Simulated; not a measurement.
A trial cell of B3P2, before relaxation:

```xyz
10
Lattice="1.6050 0.9266 13.3333 -1.6050 0.9266 13.3333 0.0000 -1.8533 13.3333" Properties=species:S:1:pos:R:3 pbc="T T T"
B     0.0000    0.0000   33.0000
B     0.0000    0.0000    7.0000
B     0.0000    0.0000   17.0000
B     0.0000    0.0000   39.0000
B     0.0000    0.0000    1.0000
B     0.0000    0.0000   23.0000
P     0.0000    0.0000   31.0000
P     0.0000    0.0000   25.0000
P     0.0000    0.0000   15.0000
P     0.0000    0.0000    9.0000
```

The calculation used DFT PBE, scalar-relativistic, plane waves, PAW. Cutoff 420 eV, Gaussian smearing, Γ-centred meshes. Cell and atoms relax first on a coarse mesh, the cell is then made exact in the group found at 0.06 to 0.08 Å, and last on a converged mesh; the steps can't lower the symmetry of their start. No spin polarisation.

A guess keeps its type if space group and coordination stay and the shape of the cell changes little (axis ratios within about 15 %, angles within 6°); the volume may change.

**Question.** Does this structure survive the relaxation?

**Answer.** It keeps its type. The symmetry stays R-3m (No. 166). The volume per atom shrinks by 7.0 %, from 11.9 to 11.1 Å³. The shortest distance goes from 1.97 Å (B–P and B–B) to 1.74 Å (B–B). The ratio c/a of the conventional cell changes by a factor of 0.99. Counting neighbours within 15 % of an atom's shortest distance, the start has B 4, P 4 and the end B 4, P 4.

The last run used a 12×12×12 mesh for its 10-atom cell and Gaussian smearing of 0.10 eV. A structure relaxed within its symmetry needn't be a true minimum. Another cell of the same search, in I4_1/amd, lies 16 meV/atom lower, so this cell isn't the stable form at this level.

Cost: 3 of the runs behind this (PBE cell relaxation; inputs of 10 atoms) needed 23 s to 2.2 min of wall time each, on one thread of Intel Xeon 6975P-C (Granite Rapids). Launch command: `dft run input.yaml --threads 1 --pin off --max-ram 2560MiB --backend cpu --events-out ev --progress --plain --runs-dir out`. The hosts were shared, and the program was a development build.
